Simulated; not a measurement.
Q: Write an input for a single-point calculation of EuO with PBEsol (scalar-relativistic), a cutoff of 420 eV (density cutoff 4 times that), a Γ-centred 10×10×10 mesh and Gaussian smearing of 0.05 eV, with collinear spin, starting moments 7.00, 0.00 μB on the atoms in order. Forces, stress and eigenvalues are wanted, and also Löwdin populations. The structure:
```
Eu O
1.0
     0.0000000000    2.8038237059    2.8038237059
     2.8038237059    0.0000000000    2.8038237059
     2.8038237059    2.8038237059    0.0000000000
Eu O
1 1
Direct
  0.0000000000 0.0000000000 0.0000000000
  0.2500000000 0.2500000000 0.2500000000
```

A: 
```yaml
crystal:
  lattice:
    - [0.0, 2.8038237059, 2.8038237059]
    - [2.8038237059, 0.0, 2.8038237059]
    - [2.8038237059, 2.8038237059, 0.0]
  atoms:
    - { symbol: Eu, position: [0.0, 0.0, 0.0], spin: 7.0 }
    - { symbol: O, position: [0.25, 0.25, 0.25] }
basis:
  ecutwfc: 420
  ecutrho_ratio: 4
kpoints:
  mp_grid: { grid: [10, 10, 10] }
hamiltonian:
  xc: pbesol
scf:
  occupations: { method: gaussian, width: 0.05 }
output:
  forces: true
  stress: true
  eigenvalues: true
  populations: true
magnetization:
  spin_polarized: true
```

Launched as:
```sh
dft run input.yaml --threads 4 --pin off --max-ram 8192MiB --backend cpu --events-out ev --progress --plain --runs-dir out
```

Run as written, it has 23 valence electrons, 869 plane waves at Γ, 24 symmetry operations and 47 irreducible k-points; it took 14 SCF iterations in all. Cost: 5.6 s on 4 threads of Arm Neoverse V1 (shared host), peak memory 0.43 GiB.

This is a trial structure; measured cells of the compound in the Crystallography Open Database are in space group Fm-3m (rock salt).
